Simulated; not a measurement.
# NaFeAs (P4/nmm): magnetic orders compared

Aim: at the geometry relaxed with parallel moments, start NaFeAs (P4/nmm) in several magnetic orders and compare their energies.

Computed with an electronic-structure code (DFT PBE, scalar-relativistic, plane waves, PAW, unless a step's input says otherwise).

## Step 1: Starting point

Symmetry: P4/nmm, No. 129, tetragonal system. The conventional cell has a = 3.763 Å, b = 3.763 Å, c = 7.564 Å, α = 90.00°, β = 90.00°, γ = 90.00°. Na (site symmetry 4mm) is surrounded by 5 As at 2.91 to 3.34 Å and 4 Fe at 3.29 Å. Fe (site symmetry -4m2) is surrounded by 4 As at 2.42 Å and 4 Fe at 2.66 Å. Around As (site symmetry 4mm) lie 4 Fe at 2.42 Å and 5 Na at 2.91 to 3.34 Å.

As a file:

```xyz
6
Lattice="3.7629 0.0000 0.0000 0.0000 3.7629 0.0000 0.0000 0.0000 7.5639" Properties=species:S:1:pos:R:3 pbc="T T T"
Na    1.8814    0.0000    4.8674
Na    0.0000    1.8814    2.6965
Fe    0.0000    0.0000    0.0000
Fe    1.8814    1.8814    0.0000
As    1.8814    0.0000    1.5281
As    0.0000    1.8814    6.0358
```

This cell comes from an earlier session at PBE: 17.850 Å³/atom at -0.01 GPa, on a 4×4×4 mesh.

## Step 2: Ferromagnetic, larger cell

input.yaml

```yaml
crystal:
  lattice:
    - [3.7628667581, 0.0, 0.0]
    - [0.0, 3.7628667581, 0.0]
    - [0.0, 0.0, 15.1277999922]
  atoms:
    - { symbol: Na, position: [0.5, 0.0, 0.3217516248] }
    - { symbol: Na, position: [0.0, 0.5, 0.1782483752] }
    - { symbol: Fe, position: [0.0, 0.0, 0.0], spin: 2.5 }
    - { symbol: Fe, position: [0.5, 0.5, 0.0], spin: 2.5 }
    - { symbol: As, position: [0.5, 0.0, 0.1010099249] }
    - { symbol: As, position: [0.0, 0.5, 0.3989900751] }
    - { symbol: Na, position: [0.5, 0.0, 0.8217516248] }
    - { symbol: Na, position: [0.0, 0.5, 0.6782483752] }
    - { symbol: Fe, position: [0.0, 0.0, 0.5], spin: 2.5 }
    - { symbol: Fe, position: [0.5, 0.5, 0.5], spin: 2.5 }
    - { symbol: As, position: [0.5, 0.0, 0.6010099249] }
    - { symbol: As, position: [0.0, 0.5, 0.8989900751] }
basis:
  ecutwfc: 300
  ecutrho_ratio: 4
kpoints:
  mp_grid: { grid: [4, 4, 1] }
hamiltonian:
  xc: pbe
scf:
  occupations: { method: gaussian, width: 0.05 }
  lower_state_search: "off"
output:
  forces: true
  stress: true
  eigenvalues: true
  populations: true
magnetization:
  spin_polarized: true
```

Run with:

```bash
> dft run input.yaml --threads 2 --pin off --max-ram 5120MiB --backend cpu --events-out ev --progress --plain --runs-dir out
```

The log of the run:

```text
Warning: basis.ecutwfc = 300 eV is below the records' recommended 420 eV, and the density's cutoff is lower with it unless basis.ecutrho_ratio is high enough to keep the records' density cutoff: compare with a run at a higher cutoff
Warning: basis.ecutrho_ratio = 4 (ecutrho = 1200 eV) is below the records' recommended 1680 eV
Warning: RAYON_NUM_THREADS=2 ignored (pool sized by the plan → 2); use --threads N
Engine: dft, x86_64-unknown-linux-gnu
Pseudopotentials: kind: paw
Pseudopotential: Na, paw, valence charge 9, recommended cutoff 420 eV (normal), Na.paw
Pseudopotential: Fe, paw, valence charge 16, recommended cutoff 420 eV (normal), Fe.paw
Pseudopotential: As, paw, valence charge 15, recommended cutoff 420 eV (normal), As.paw
Functional definition: PBE
  parameter kappa = 0.804
  parameter beta = 0.06672455060314922
  exchange = pbe_x(kappa = kappa, mu = beta*pi^2/3)
  correlation = pbe_c(beta = beta)
Crystal: 12 atoms, lattice volume = 214.197 Å³
Basis set: ecut = 300 eV, 2555 PW (Γ), exchange–correlation on 48×48×180 points (8 copies of the dense FFT grid, shifted against one another)
Bands: 102, of which v1, the nominal top of the filled ones, is band 80 counted from 1 (79 counted from 0)
Symmetry: 32 space group operations
Space group: P4/nmm (ITA 129), of the structure as read, at distance tolerance 6.0e-5 Å
Magnetic group: BNS 129.411 (UNI 1071), of the structure as read, at distance tolerance 6.0e-5 Å
k-points: 6 of 16
Non-local potential: Na, projectors of the file, l = 0: 3, l = 1: 2, l = 2: 1
Non-local potential: Fe, projectors of the file, l = 0: 3, l = 1: 2, l = 2: 3, l = 3: 1
Non-local potential: As, projectors of the file, l = 0: 2, l = 1: 2, l = 2: 3, l = 3: 1
PAW form: soft (Blöchl's): semilocal exchange-correlation on the pseudo side does not see the compensation charge
PAW one-centre angular grid: Na, 110 points (default); XC on 64 Gauss nodes
PAW one-centre angular grid: Fe, 590 points (default); XC on 64 Gauss nodes
PAW one-centre angular grid: As, 590 points (default); XC on 64 Gauss nodes
Initial density: superposition of atomic densities (chi_scale 0.1, normalization cell, long waves kept (reshape's long-wave potential 0.24 eV rms))
Starting moments: Σ|m| = 10 μB on 4 of 12 sites
Initial wavefunctions: pseudopotential atomic-orbital guess
Functional: x = pbe(κ = 0.804, μ = 0.2195149727645171), c = pbe(β = 0.06672455060314922)
SCF iter   1: F=—  HF=-43298.298770 eV  |F-HF|=—  |Δ(HF+E_count)|=         —  Δρ=1.13e-1 (↑3.50e-2 ↓1.13e-1)  dr2=6.02e1  dr2_m=4.58e0  M=4.815 μB ∫|m|=6.372 μB  β_m=0.30  ethr=3.10e-3  ⟨swp⟩=5.1  Hψ=3704  notcnv=0  defer=24
preconditioner: auto → Resta (q_TF=auto, 2.599 Å⁻¹)  ε∞=6.9  [insulator: Δε(μ)=0.064 eV  Ē_g=7.793 eV  σ=0.050 eV  W_gap=0.58  n_scr=68 (ndim 8)  ℏωp=19.0 eV  f_vac=0.025  D(μ)=11.70/eV (n_scr^D=102)  ε∞_Penn≈6.9]
spin=Collinear: Resta preconditioning applied to the charge; magnetization (m = ρ↑ − ρ↓) channel mixes plain (no charge-response kernel on spin).
SCF iter   2: F=—  HF=-43295.957753 eV  |F-HF|=—  |Δ(HF+E_count)|=    2.34e0  Δρ=5.78e-2 (↑5.61e-2 ↓5.78e-2)  dr2=2.43e1  dr2_m=2.71e-1  M=8.838 μB ∫|m|=9.246 μB  β_m=1.00  ethr=3.10e-3  ⟨swp⟩=3.0  Hψ=2502  notcnv=0  defer=152
preconditioner: auto → Kerker (q_TF=auto, 2.599 Å⁻¹)  [metal: Δε(μ)=0.031 eV  Ē_g=7.386 eV  σ=0.050 eV  W_gap=0.32  n_scr=68 (ndim 8)  ℏωp=19.0 eV  f_vac=0.031  D(μ)=18.47/eV (n_scr^D=246)]
spin=Collinear: Kerker preconditioning applied to the charge; magnetization (m = ρ↑ − ρ↓) channel mixes plain (no charge-response kernel on spin).
SCF iter   3: F=—  HF=-43293.746577 eV  |F-HF|=—  |Δ(HF+E_count)|=    2.21e0  Δρ=1.70e-2 (↑1.70e-2 ↓1.66e-2)  dr2=1.80e0  dr2_m=1.15e-1  M=7.676 μB ∫|m|=8.594 μB  β_m=0.30  ethr=3.10e-3  ⟨swp⟩=2.2  Hψ=2165  notcnv=0  defer=150
SCF iter   4: F=—  HF=-43293.252579 eV  |F-HF|=—  |Δ(HF+E_count)|=   4.94e-1  Δρ=1.17e-2 (↑1.09e-2 ↓1.17e-2)  dr2=8.03e-1  dr2_m=2.82e-2  M=7.782 μB ∫|m|=8.692 μB  β_m=1.00  ethr=1.12e-3  ⟨swp⟩=2.2  Hψ=2311  notcnv=0  defer=150
SCF iter   5: F=—  HF=-43293.204863 eV  |F-HF|=—  |Δ(HF+E_count)|=   4.77e-2  Δρ=7.17e-3 (↑7.17e-3 ↓3.45e-3)  dr2=2.36e-1  dr2_m=2.56e-2  M=7.452 μB ∫|m|=8.473 μB  β_m=0.30  ethr=5.02e-4  ⟨swp⟩=2.1  Hψ=1430  notcnv=0  defer=150
SCF iter   6: F=—  HF=-43293.215222 eV  |F-HF|=—  |Δ(HF+E_count)|=   1.04e-2  Δρ=8.79e-3 (↑8.79e-3 ↓3.66e-3)  dr2=1.44e-1  dr2_m=6.49e-2  M=7.211 μB ∫|m|=8.265 μB  β_m=0.30  ethr=1.48e-4  ⟨swp⟩=2.1  Hψ=1470  notcnv=0  defer=148
SCF iter   7: F=—  HF=-43293.229570 eV  |F-HF|=—  |Δ(HF+E_count)|=   1.43e-2  Δρ=6.00e-3 (↑5.12e-3 ↓6.00e-3)  dr2=5.56e-3  dr2_m=5.88e-2  M=7.127 μB ∫|m|=8.158 μB  β_m=0.30  ethr=9.01e-5  ⟨swp⟩=2.0  Hψ=1381  notcnv=0  defer=148
SCF iter   8: F=—  HF=-43293.245870 eV  |F-HF|=—  |Δ(HF+E_count)|=   1.63e-2  Δρ=5.00e-3 (↑3.82e-3 ↓5.00e-3)  dr2=8.63e-3  dr2_m=3.78e-2  M=7.121 μB ∫|m|=8.121 μB  β_m=0.30  ethr=3.47e-6  ⟨swp⟩=2.0  Hψ=1944  notcnv=0  defer=148
SCF iter   9: F=—  HF=-43293.255088 eV  |F-HF|=—  |Δ(HF+E_count)|=   9.22e-3  Δρ=3.77e-3 (↑3.42e-3 ↓3.77e-3)  dr2=1.98e-3  dr2_m=2.52e-2  M=7.112 μB ∫|m|=8.090 μB  β_m=0.30  ethr=3.47e-6  ⟨swp⟩=2.0  Hψ=1184  notcnv=0  defer=148
Mixer restart at iter 9: flushing history
spin-set hold released at iteration 9 (site moments contracting): the magnetisation degrees of freedom join the quasi-Newton model from the next iteration; the mixer history was flushed
[... 5 lines left out ...]
SCF iter  15: F=—  HF=-43293.278442 eV  |F-HF|=—  |Δ(HF+E_count)|=   3.32e-4  Δρ=1.77e-4 (↑1.65e-4 ↓1.77e-4)  dr2=1.98e-4  dr2_m=3.38e-5  M=6.532 μB ∫|m|=7.358 μB  β_m=0.64  ethr=3.73e-7  ⟨swp⟩=2.2  Hψ=2006  notcnv=0  defer=148
SCF iter  16: F=—  HF=-43293.278444 eV  |F-HF|=—  |Δ(HF+E_count)|=   1.53e-6  Δρ=3.05e-4 (↑2.01e-4 ↓3.05e-4)  dr2=8.00e-5  dr2_m=1.18e-4  M=6.528 μB ∫|m|=7.351 μB  β_m=0.82  ethr=1.24e-7  ⟨swp⟩=2.0  Hψ=1799  notcnv=0  defer=148
SCF iter  17: F=—  HF=-43293.278073 eV  |F-HF|=—  |Δ(HF+E_count)|=   3.70e-4  Δρ=8.24e-4 (↑4.91e-4 ↓8.24e-4)  dr2=4.45e-4  dr2_m=8.04e-4  M=6.617 μB ∫|m|=7.460 μB  β_m=0.64  ethr=5.00e-8  ⟨swp⟩=2.5  Hψ=2138  notcnv=0  defer=148  recentre
SCF iter  18: F=—  HF=-43293.278478 eV  |F-HF|=—  |Δ(HF+E_count)|=   4.05e-4  Δρ=2.10e-4 (↑1.09e-4 ↓2.10e-4)  dr2=5.95e-5  dr2_m=4.74e-5  M=6.553 μB ∫|m|=7.384 μB  β_m=0.65  ethr=5.00e-8  ⟨swp⟩=2.2  Hψ=2113  notcnv=0  defer=148
SCF iter  19: F=—  HF=-43293.278353 eV  |F-HF|=—  |Δ(HF+E_count)|=   1.26e-4  Δρ=1.71e-4 (↑1.71e-4 ↓1.59e-4)  dr2=5.24e-6  dr2_m=4.91e-5  M=6.534 μB ∫|m|=7.357 μB  β_m=0.71  ethr=3.72e-8  ⟨swp⟩=2.0  Hψ=1942  notcnv=0  defer=148
SCF iter  20: F=—  HF=-43293.278372 eV  |F-HF|=—  |Δ(HF+E_count)|=   1.89e-5  Δρ=3.47e-5 (↑3.47e-5 ↓1.76e-5)  dr2=7.79e-6  dr2_m=1.78e-7  M=6.542 μB ∫|m|=7.369 μB  β_m=0.86  ethr=3.27e-9  ⟨swp⟩=2.1  Hψ=2078  notcnv=0  defer=148
SCF iter  21: F=—  HF=-43293.278371 eV  |F-HF|=—  |Δ(HF+E_count)|=   4.94e-7  Δρ=1.16e-5 (↑1.16e-5 ↓8.52e-6)  dr2=1.40e-6  dr2_m=1.08e-8  M=6.543 μB ∫|m|=7.370 μB  β_m=0.69  ethr=3.27e-9  ⟨swp⟩=1.7  Hψ=1152  notcnv=0  defer=148
iter 22 did not close the SCF: its close was put off for a magnetic moment that had not settled (scf_convergence_deferred on its scf_iter line)
SCF iter  22: F=-43293.278371 eV  HF=-43293.278371 eV  |F-HF|=4.19e-8  |Δ(HF+E_count)|=   1.87e-7  Δρ=8.05e-6 (↑8.05e-6 ↓4.99e-6)  dr2=8.52e-8  dr2_m=7.34e-8  M=6.543 μB ∫|m|=7.370 μB  β_m=0.81  ethr=6.25e-11  ⟨swp⟩=8.2  Hψ=4876  notcnv=0
SCF iter  23: F=-43293.278371 eV  HF=-43293.278371 eV  |F-HF|=1.68e-8  |Δ(HF+E_count)|=   2.13e-8  Δρ=3.18e-6 (↑3.18e-6 ↓9.10e-7)  dr2=2.71e-8  dr2_m=6.01e-9  M=6.543 μB ∫|m|=7.370 μB  ethr=5.32e-11  ⟨swp⟩=2.0  Hψ=3060  notcnv=0
SCF 1 converged in 23 iterations: F = -43293.278371 eV  dr2 = 2.71e-8
SCF converged after 23 iterations
Magnetization: 6.5430 μB (83.2715 up, 76.7285 down)
Absolute magnetization: 7.3738 μB (∫|ρ↑−ρ↓|, with the PAW one-centre terms)
Spin contamination: 0.2392 ħ² per cell (⟨S²⟩ above its minimum at these occupations)
Per-site moments (μB) at R_I (Å): [(0.01629649842418503, 1.1987262382094366), (0.016296498424185128, 1.1987262382094366), (1.6160409656642383, 0.9998129212025936), (1.6160409656642385, 0.9998129212025936), (-0.055121063671081584, 0.9998129212025938), (-0.05512106367108134, 0.9998129212025936), (0.01629649842418493, 1.198726238209437), (0.016296498424185273, 1.198726238209437), (1.616040965664238, 0.9998129212025936), (1.616040965664238, 0.9998129212025936), (-0.05512106367108159, 0.9998129212025936), (-0.05512106367108132, 0.9998129212025936)]
Free energy (F): -43293.278371 eV
Harris-Foulkes:  -43293.278371 eV  (|F-HF|=1.68e-8)
Internal energy: -43293.268964 eV  (E = F + TS)
E sigma→0 (E₀):  -43293.273668 eV
Entropy (-TS):   -0.009406 eV (-0.784 meV/atom)
Fermi energy:    10.047847 eV
--- Per-component energies (eV) ---
  E_band       = -3018.749768
  E_kinetic    = 2308.591598
  E_local      = -28209.504082  (includes V_loc(G=0)·N_el)
  E_nonlocal   = -1300.803569
  E_hartree    = 12909.984277
  E_xc         = -945.596110
  E_vxc        = -1126.488815  (∫ρ·V_xc dr)
  E_paw        = -13899.335724  (= ΣΔE_a)
  E_vpaw       = -510.500536  (= ΣTr[D̂ρ^β])
  E_aug_tail   = 0.011871  (compensation charges beyond the density's cutoff)
  E_ewald      = -14156.617224
  E_smearing   = -0.009406  (= −TS)
  E_closure    = 0.000000  (closes the sum)
  Σ components = -43293.278371   (vs F -43293.278371, Δ=0.00e0)
--- Forces (eV/Å), atoms counted from 1 ---
  atom   1  Na     0.00000000     0.00000000     0.01357615
  atom   2  Na    -0.00000000     0.00000000    -0.01357615
  atom   3  Fe    -0.00000000     0.00000000     0.00000000
  atom   4  Fe    -0.00000000    -0.00000000     0.00000000
  atom   5  As     0.00000000     0.00000000    -0.15107018
  atom   6  As     0.00000000     0.00000000     0.15107018
  atom   7  Na     0.00000000     0.00000000     0.01357615
  atom   8  Na     0.00000000     0.00000000    -0.01357615
  atom   9  Fe    -0.00000000    -0.00000000     0.00000000
  atom  10  Fe     0.00000000     0.00000000     0.00000000
  atom  11  As     0.00000000     0.00000000    -0.15107018
  atom  12  As    -0.00000000    -0.00000000     0.15107018
  max |Σ_I F_I| component: 7.36e-26 eV/Å
--- Stress (GPa, compression-positive) ---
       -0.026758       0.000000       0.000000
       -0.000000      -0.026758       0.000000
        0.000000       0.000000      -0.560848
  P = ⅓ Tr σ = -0.2048 GPa (-2.048 kbar)
--- Band table (eV; the first three rows and the last of 12) ---
[... 4 lines left out ...]
--- Löwdin populations: 12 sites ---
  site symbol       q [e]    m [muB]
     0     Na      8.4328     0.0370
     1     Na      8.4328     0.0370
     2     Fe     15.5772     1.6644
     3     Fe     15.5772     1.6644
     4     As     15.7166    -0.0580
     5     As     15.7166    -0.0580
     6     Na      8.4328     0.0370
     7     Na      8.4328     0.0370
     8     Fe     15.5772     1.6644
     9     Fe     15.5772     1.6644
    10     As     15.7166    -0.0580
    11     As     15.7166    -0.0580
  spilling = 0.006836 (of n_electrons = 160.000000)
```

Wall time 25 s (2 threads of Intel Xeon at 2.50GHz (Skylake/Cascade Lake), shared host); peak memory 0.57 GiB.

In short: volume 17.850 Å³/atom, pressure -0.20 GPa, metallic, moments in the atoms' spheres Fe 1.62; As -0.06 μB.

[end of part 1 of 4]
